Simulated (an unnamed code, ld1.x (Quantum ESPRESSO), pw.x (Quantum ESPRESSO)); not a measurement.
manganese (Mn): does the PAW potential hold in the solid?

ld1.x (Quantum ESPRESSO) 7.5 input, shortened:

```
&input
   title='Mn', zed=25., rel=1, dft='PBE', iswitch=3,
   config='[Ar] 3d5 4s2 4p0'
 /
 &inputp
   pseudotype=3, lpaw=.true., tm=.true., lloc=-1, rcloc=3.38,
   nlcc=.true., rcore=0.70,
   which_augfun='BESSEL', rmatch_augfun=0.90
 /
6
4S  1  0   2.00   0.00  1.98  2.44  0.0
4S  1  0   0.00   0.15  1.98  2.44  0.0
4P  2  1   0.00   0.00  2.98  3.62  0.0
4P  2  1   0.00   4.30  2.98  3.62  0.0
3D  3  2   5.00   0.00  1.00  1.30  0.0
3D  3  2   0.00   1.20  1.00  1.30  0.0
 &test
   configts(1)='3d5 4s2 4p0'
 /
```

Crystal test: fcc Mn in pw.x 7.5, no spin, 16³ k-points, Fermi–Dirac smearing 0.01 Ry, cutoffs 135/900 Ry. The reference is all-electron LAPW (unnamed code) with the same functional, mesh and smearing; V0 and B0 come from Birch–Murnaghan fits to the pressures at five volumes. Errors are pseudo minus all-electron; Δ is the rms difference of the E(V) curves that follow from these fits, minima aligned, over ±6 % about the mean V0. Mesh and smearing are coarse, so the numbers serve the comparison and aren't converged zero-temperature values; the lattice is a test structure that the element need not adopt. Spin polarisation and strong correlation are left out, which matters for this element.

All-electron: a0 = 3.506 Å (V0 = 10.77 Å³/atom), B0 = 276.5 GPa.

**Question.** How far does the potential miss the all-electron equation of state?

**Answer.** mean pressure error (GPa): +19.23. The pressure does not cross zero within the volumes sampled, so no fit is given. The largest radius (3.62 bohr) exceeds half the bond length (2.34 bohr), so the spheres overlap, which is one possible source of error among others. This is a poor potential for the solid. Atomic configuration tests: 1 of 7 tests not solved or not reliable.

```json
{"V (Å³/atom)": "10.233", "P all-electron (GPa)": "15.96", "P pseudo (GPa)": "41.24"}
{"V (Å³/atom)": "10.503", "P all-electron (GPa)": "7.46", "P pseudo (GPa)": "29.29"}
{"V (Å³/atom)": "10.772", "P all-electron (GPa)": "0.05", "P pseudo (GPa)": "18.90"}
{"V (Å³/atom)": "11.041", "P all-electron (GPa)": "-6.42", "P pseudo (GPa)": "9.80"}
{"V (Å³/atom)": "11.311", "P all-electron (GPa)": "-12.07", "P pseudo (GPa)": "1.90"}
```

**Question.** At the middle volume, how do free energy and pressure move when the wave cutoff is lowered (ecutrho held at 900 Ry)?

**Answer.**

| cutoff (Ry) | shift of F (meV/atom) | shift of P (GPa) |
| --- | --- | --- |
| 61 | +96.2 | -10.17 |
| 81 | +43.0 | -1.32 |
| 108 | +2.1 | -0.23 |

The run at the middle volume (145 k-points, 9 iterations) took about 48 s on one core of a shared host (Neoverse-V1, 32 threads, 247 GiB, load 17).
